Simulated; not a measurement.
# In3Sb2As: balancing the decomposition

All numbers below come from DFT PBE, scalar-relativistic, plane waves, PAW. All cells share a 420 eV cutoff and Γ-centred k meshes spaced at most about 0.3 Å⁻¹ (about 0.25 or finer for metals, 2π included). No spin polarisation.

Formation energies are uncorrected and refer to the elements' standard structures at the same level.

Temperature and zero-point effects are left out. For metals, differences of a few meV/atom aren't resolved. Spin–orbit coupling, which can matter for Sb, is left out. The reference form of As is held partly by dispersion forces, which this level lacks.

A trial structure of In3Sb2As (reached from: Sb and As ordered on zinc blende sites; relaxed: space group P3m1 (No. 156), a = 4.590 Å, c = 11.242 Å) has a formation energy of -0.145 eV/atom. At its composition the lowest mixture among the elements and 9 reference phases computed alike (others may be missing) consists of these:

```
       phase  source  ΔE_f (eV/atom)
InAs (F-43m)     COD          -0.244
InSb (F-43m)     COD          -0.128
```

Q: Write the balanced decomposition and find its energy per atom, per formula unit and per mole of formula units.

A: Balancing In, Sb and As gives In3Sb2As → InAs + 2 InSb. The left side holds 6 atoms, and the products take 2/6 (InAs) and 4/6 (InSb) of them. The mixture therefore lies at 2/6 × (-0.244) + 4/6 × (-0.128) = -0.167 eV/atom. The reaction energy is -0.167 − (-0.145) = -0.022 eV/atom. Times 6 atoms that is -0.132 eV per In3Sb2As, and times 96.485 it is -13 kJ per mole of In3Sb2As. Decomposition is downhill, so the trial structure is unstable against this mixture. A margin this small is within the errors of the functional.
